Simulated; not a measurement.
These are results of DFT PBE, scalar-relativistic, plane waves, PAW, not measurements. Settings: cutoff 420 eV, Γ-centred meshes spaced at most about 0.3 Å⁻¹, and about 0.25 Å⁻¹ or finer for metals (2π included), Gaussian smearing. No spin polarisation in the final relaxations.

All energies are static (0 K, no zero-point motion).

Two relaxed structures of BaZrO2:

A.

Space group Cmmm (No. 65). a = 7.003 Å, b = 7.733 Å, c = 3.288 Å, α = 90.00°, β = 90.00°, γ = 90.00°
| atom | site | symmetry | x | y | z |
| --- | --- | --- | --- | --- | --- |
| Ba | 2d | mmm | 0.0000 | 0.0000 | 0.5000 |
| Zr | 2b | mmm | 0.5000 | 0.0000 | 0.0000 |
| O | 4j | m2m | 0.5000 | 0.1695 | 0.5000 |

B.

Space group P-3m1 (No. 164). a = 3.338 Å, b = 3.338 Å, c = 6.623 Å, α = 90.00°, β = 90.00°, γ = 120.00°
```json
{"atom": "Ba", "site": "1b", "symmetry": "-3m.", "x": "0.0000", "y": "0.0000", "z": "0.5000"}
{"atom": "Zr", "site": "1a", "symmetry": "-3m.", "x": "0.0000", "y": "0.0000", "z": "0.0000"}
{"atom": "O", "site": "2d", "symmetry": "3m.", "x": "0.3333", "y": "0.6667", "z": "0.1811"}
```

Question: Which form is favoured at zero pressure, and by what margin per atom?

Answer: A is lower, by 69 meV/atom. A has space group Cmmm (No. 65), 22.3 Å³/atom and no gap on its mesh; B has space group P-3m1 (No. 164), 16.0 Å³/atom and no gap. Counting O atoms around Ba and Zr (those within 1.25 times the shortest such distance or 1.15 times the sum of covalent radii, 1.27 where that leaves under three), A has Ba 2, Zr 4 and B has Ba 6, Zr 6. The lower one is the more open, so pressure narrows the difference. In A, Ba is surrounded by 2 O at 2.56 Å, 2 Ba at 3.29 Å, 4 O at 3.74 Å, 4 Zr at 3.87 Å, 4 O at 4.16 Å and 4 Zr at 4.20 Å; Zr is surrounded by 4 O at 2.10 Å, 2 Zr at 3.29 Å, 4 Ba at 3.87 Å and 4 Ba at 4.20 Å; O has 2 Zr at 2.10 Å, 1 Ba at 2.56 Å and 1 O at 2.62 Å. In B, Ba has 6 O at 2.86 Å, 2 Zr at 3.31 Å and 6 Ba at 3.34 Å; around Zr lie 6 O at 2.27 Å and 2 Ba at 3.31 Å; O is surrounded by 3 Zr at 2.27 Å and 3 Ba at 2.86 Å. Both come from invented guesses. A third cell relaxed alike, in P4/mmm, lies 0.37 eV/atom below the lower of the two.

The zero gap of Cmmm may come from the functional, which often closes small gaps, or the cell may be a true semimetal. Cells relaxed within their symmetry can be saddle points.

Run times: 3 of the runs behind this (PBE cell relaxation; inputs of 4 atoms) took 1.7 to 3.2 min of wall time each, on one thread of Arm Neoverse V1. Launch command: `dft run input.yaml --threads 1 --pin off --max-ram 2560MiB --backend cpu --events-out ev --progress --plain --runs-dir out`. The hosts were shared, so the times are rough. The program was a development build.
